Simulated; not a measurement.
CrSi6Mo2: rattling a relaxed structure

It was reached by relaxing an invented guess, and it needn't be the stable form of this composition.

Theory: DFT PBE, scalar-relativistic, plane waves, PAW. Cutoff 420 eV; k points 12×12×12 on the computed 9-atom cell (Γ-centred); Gaussian smearing, width 0.10 eV; no spin polarisation.

The cell below (9 atoms, space group Immm (No. 71)) is relaxed within its symmetry.

```xyz
9
Lattice="-1.5905 3.8831 4.7609 1.5905 -3.8831 4.7609 1.5905 3.8831 -4.7609" Properties=species:S:1:pos:R:3 pbc="T T T"
Cr    0.0000    0.0000    0.0000
Si    0.0000    5.1989    0.0000
Si    0.0000    5.1402    3.2173
Si    1.5905    1.2572    1.5436
Si    0.0000    2.5672    0.0000
Si    0.0000    2.6259    3.2173
Si    1.5905   -1.2572    1.5436
Mo    0.0000    0.0000    3.1747
Mo    0.0000    0.0000    6.3471
```

For the test it was strained at random (σ = 1.5 % a component), the atoms were moved at random (σ = 0.10 Å), and all was relaxed again on a coarse 8×8×8 mesh (in the run’s order of axes) with 0.20 eV smearing, with no symmetry imposed.

Trial moments died out on the coarse mesh, so the last step has no spin; another magnetic start might hold.

Q: What happens?

A: It returns, within 1 meV/atom of the unmoved cell on that mesh and with the same symmetry when read at 0.1 Å. So it is stable against the distortions that fit this cell and that this random move excites. Modes that don't fit the cell aren't tested.

Wall times with 9 atoms in the input, where recorded: PBE single point (2 runs), 18 to 66 s each; PBE cell relaxation (2 runs), 4 to 9.3 min each. They ran on 4 threads of AMD EPYC (Zen 3). Launch command: `dft run input.yaml --threads 4 --pin off --max-ram 8192MiB --backend cpu --events-out ev --progress --plain --runs-dir out`. This isn't a like-for-like benchmark. The hosts were shared, so the times are rough. The program was a development build.
